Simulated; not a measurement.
Input

```yaml
crystal:
  lattice:
    - [6.3364725294, 0.0, 0.0]
    - [0.0, 6.3364725294, 0.0]
    - [0.0, 0.0, 6.3364725294]
  atoms:
    - { symbol: Lu, position: [1.0, 0.0, 0.0] }
    - { symbol: Lu, position: [0.5, 0.5, 0.5] }
    - { symbol: Lu, position: [0.25, 0.0, 0.5] }
    - { symbol: Lu, position: [0.75, 1.0, 0.5] }
    - { symbol: Lu, position: [0.5, 0.25, 1.0] }
    - { symbol: Lu, position: [0.5, 0.75, 0.0] }
    - { symbol: Lu, position: [0.0, 0.5, 0.25] }
    - { symbol: Lu, position: [0.0, 0.5, 0.75] }
hamiltonian:
  xc: revpbe
  pseudopotentials:
    kind: paw
    paw:
      Lu: "pseudopotentials/Lu.paw"
basis:
  ecutwfc: 420
  fft_grid_basis: typed
kpoints:
  mp_grid: { grid: [6, 6, 6], shift: [0, 0, 0] }
magnetization:
  spin_polarized: false
scf:
  occupations: { method: fermi_dirac, width: 0.1 }
```

Output

```
Engine: dft, aarch64-unknown-linux-gnu
Pseudopotentials: kind: paw
Pseudopotential: Lu, paw, valence charge 25, recommended cutoff 420 eV (normal) 
Functional definition: revPBE
  parameter kappa = 1.245
  parameter beta = 0.06672455060314922
  exchange = pbe_x(kappa = kappa, mu = beta*pi^2/3)
  correlation = pbe_c(beta = beta)
Crystal: 8 atoms, lattice volume = 254.415 Å³
Basis set: ecut = 420 eV, 4945 PW (Γ)
Bands: 120, of which v1, the nominal top of the filled ones, is band 100 counted from 1 (99 counted from 0)
Symmetry: 48 space group operations
Space group: Pm-3n (ITA 223), of the structure as read, at distance tolerance 6.3e-5 Å
k-points: 20 of 216
Non-local potential: Lu, projectors of the file, l = 0: 3, l = 1: 2, l = 2: 2, l = 3: 3
PAW form: soft (Blöchl's): semilocal exchange-correlation on the pseudo side does not see the compensation charge
PAW frozen core: Lu, regenerated for the run's functional, and the local potential with it (the file was generated under x = pbe(κ = 0.804, μ = 0.2195149727645171), c = pbe(β = 0.06672455060314922))
PAW one-centre angular grid: Lu, 590 points (default); XC on 64 Gauss nodes
Initial density: superposition of atomic densities (neutral atoms: chi_scale 0, normalization atom), corrected by the library's trained network
Initial wavefunctions: pseudopotential atomic-orbital guess
Functional: x = revpbe(κ = 1.245, μ = 0.2195149727645171), c = pbe(β = 0.06672455060314922)
SCF iter   1: F=—  HF=-117927.735212 eV  |F-HF|=—  |Δ(HF+E_count)|=         —  Δρ=3.50e-3  dr2=3.68e-2  ethr=1.77e-3  ⟨swp⟩=6.7  Hψ=9010  notcnv=0  defer=6
SCF iter   2: F=—  HF=-117927.715609 eV  |F-HF|=—  |Δ(HF+E_count)|=   1.96e-2  Δρ=2.19e-3  dr2=1.38e-2  ethr=1.84e-5  ⟨swp⟩=3.1  Hψ=6893  notcnv=0  defer=17
SCF iter   3: F=—  HF=-117927.701154 eV  |F-HF|=—  |Δ(HF+E_count)|=   1.45e-2  Δρ=1.67e-3  dr2=8.59e-3  ethr=6.89e-6  ⟨swp⟩=3.2  Hψ=6018  notcnv=0  defer=17
SCF iter   4: F=—  HF=-117927.702211 eV  |F-HF|=—  |Δ(HF+E_count)|=   1.06e-3  Δρ=6.08e-4  dr2=5.39e-4  ethr=4.29e-6  ⟨swp⟩=2.2  Hψ=4763  notcnv=0  defer=20
SCF iter   5: F=—  HF=-117927.700858 eV  |F-HF|=—  |Δ(HF+E_count)|=   1.35e-3  Δρ=2.69e-4  dr2=1.06e-4  ethr=2.70e-7  ⟨swp⟩=3.1  Hψ=6079  notcnv=0  defer=18
SCF iter   6: F=—  HF=-117927.700589 eV  |F-HF|=—  |Δ(HF+E_count)|=   2.69e-4  Δρ=6.38e-5  dr2=9.32e-6  ethr=5.29e-8  ⟨swp⟩=3.0  Hψ=5830  notcnv=0  defer=16
SCF iter   7: F=—  HF=-117927.700359 eV  |F-HF|=—  |Δ(HF+E_count)|=   2.30e-4  Δρ=5.59e-5  dr2=6.42e-6  ethr=4.66e-9  ⟨swp⟩=3.9  Hψ=6093  notcnv=0  defer=16
SCF iter   8: F=—  HF=-117927.700343 eV  |F-HF|=—  |Δ(HF+E_count)|=   1.59e-5  Δρ=1.92e-5  dr2=6.02e-7  ethr=3.21e-9  ⟨swp⟩=3.1  Hψ=5407  notcnv=0  defer=16
SCF iter   9: F=—  HF=-117927.700343 eV  |F-HF|=—  |Δ(HF+E_count)|=   8.13e-8  Δρ=4.22e-6  dr2=4.00e-8  ethr=5.00e-11  ⟨swp⟩=3.0  Hψ=10758  notcnv=0
SCF iter  10: F=-117927.700343 eV  HF=-117927.700343 eV  |F-HF|=8.15e-9  |Δ(HF+E_count)|=   3.85e-8  Δρ=1.32e-6  dr2=4.57e-9  ethr=2.00e-11  ⟨swp⟩=4.1  Hψ=8210  notcnv=0
SCF 1 converged in 10 iterations: F = -117927.700343 eV  dr2 = 4.57e-9
SCF converged after 10 iterations
Free energy (F): -117927.700343 eV
Harris-Foulkes:  -117927.700343 eV  (|F-HF|=8.15e-9)
Internal energy: -117926.996577 eV  (E = F + TS)
E sigma→0 (E₀):  -117927.348460 eV
Entropy (-TS):   -0.703766 eV (-87.971 meV/atom)
Fermi energy:    12.600590 eV
--- Per-component energies (eV) ---
  E_band       = -316.703063
  E_kinetic    = 3330.029345
  E_local      = -55610.122136  (includes V_loc(G=0)·N_el)
  E_nonlocal   = 4607.376556
  E_hartree    = 23292.189505
  E_xc         = -1738.898120
  E_vxc        = -2053.429486  (∫ρ·V_xc dr)
  E_paw        = -59063.013327  (= ΣΔE_a)
  E_vpaw       = 2825.062193  (= ΣTr[D̂ρ^β])
  E_aug_tail   = 0.000295  (compensation charges beyond the density's cutoff)
  E_ewald      = -32743.639284
  E_core_change = -0.919411  (= ΣΔE_core)
  E_smearing   = -0.703766  (= −TS)
  E_closure    = 0.000000  (closes the sum)
  Σ components = -117927.700343   (vs F -117927.700343, Δ=0.00e0)
```

Launched by

```sh
dft run input.yaml --threads 4 --pin off --max-ram 8192MiB --backend cpu --events-out ev --progress --plain --runs-dir out
```

On 4 threads of Arm Neoverse N1 (shared host) this took about 21 s of wall time and 82 s of CPU time, with 1.1 GiB at the peak.
